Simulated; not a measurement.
## SiOs under strong compression

```yaml
crystal:
  lattice:
    - [2.93779, 0.00000, 0.00000]
    - [0.00000, 2.93779, 0.00000]
    - [0.00000, 0.00000, 2.93779]
  atoms:
    - { symbol: Si, position: [0.50000, 0.50000, 0.50000] }
    - { symbol: Os, position: [0.00000, 0.00000, 0.00000] }
```

The base volume is that of a database entry, with shape and atoms relaxed on PAW files at held volume, so it needn't be at zero pressure; the structure needn't be the stable phase, at rest or compressed.

Its volume is scaled, and at each volume shape and atoms are relaxed on PAW files; all methods then take that cell.

Computed with an electronic-structure code; functional PBE, scalar-relativistic. Settings: a Γ-centred 12×12×12 k mesh, Fermi–Dirac smearing of 0.05 eV, no spin polarisation. Methods: LAPW: all electrons, basis error target 1 meV/atom; PAW: frozen-core files, cutoff 420 eV; norm-conserving: pseudopotentials, cutoff 1007 eV.

Energies are extrapolated to zero smearing and count from the unscaled cell; pressure is positive in compression; gaps take the mesh and a band path. No temperature or zero-point motion is included.

Spin–orbit coupling is left out, which matters for the heavy atoms.

| V/V0 | V (Å³/atom) | P LAPW (GPa) | ΔE LAPW (eV/atom) | P PAW − LAPW (GPa) | ΔE PAW − LAPW (meV/atom) | space group | shortest distance (Å) |
| --- | --- | --- | --- | --- | --- | --- | --- |
| 1.00 | 12.68 | 6.45 | 0.000 | -0.03 | 0.0 | Pm-3m | 2.544 |
| 0.75 | 9.51 | ? | 1.440 | 0.57 | 3.3 | Pm-3m | 2.312 |
| 0.70 | 8.87 | 254.6 | 2.289 | 0.94 | 6.2 | Pm-3m | 2.259 |
| 0.65 | 8.24 | 357.8 | 3.490 | 1.53 | 11.1 | Pm-3m | 2.204 |

(1) What belongs in the row "0.75", column "P LAPW (GPa)"?

(2) From the table, what is the rise of the enthalpy H = E + pV up to the last row, and how stiff is the crystal between the last two rows?

(3) At the smallest volume, how far does norm-conserving lie from LAPW in pressure?

(4) How do the Löwdin populations by LAPW change from the unscaled cell to the last row?

## Answers

(1) 178.8.

(2) ΔH = 3.490 eV + (357.8 GPa × 8.24 Å³ − 6.45 GPa × 12.68 Å³) × 0.006242 eV/(GPa·Å³) = 21.38 eV/atom, of which pV makes 84 %. The mean bulk modulus there is −ΔP/Δln V = 1390 GPa.

(3) norm-conserving: +1.04 GPa, on a LAPW pressure of 357.8 GPa.

(4) Si 3s 1.18 → 0.93, Os 5s 1.95 → 1.90, Os 6s 0.63 → 0.60, Os 5d 7.28 → 7.62 electrons an atom. These are projections on the shells that the free atoms fill; 0.24 e a cell lies outside them at the start and 0.28 e at the end.

Cost: 9 timed runs behind this (inputs of 2 atoms) needed 0.94 to 12 s of wall time each (median 1.7 s), on one thread of AMD EPYC 9R45 (Zen 5). Launch command: `dft run input.yaml --threads 1 --pin off --max-ram 2048MiB --backend cpu --events-out ev --progress --plain --runs-dir out`. The hosts were shared, and the program was a development build.
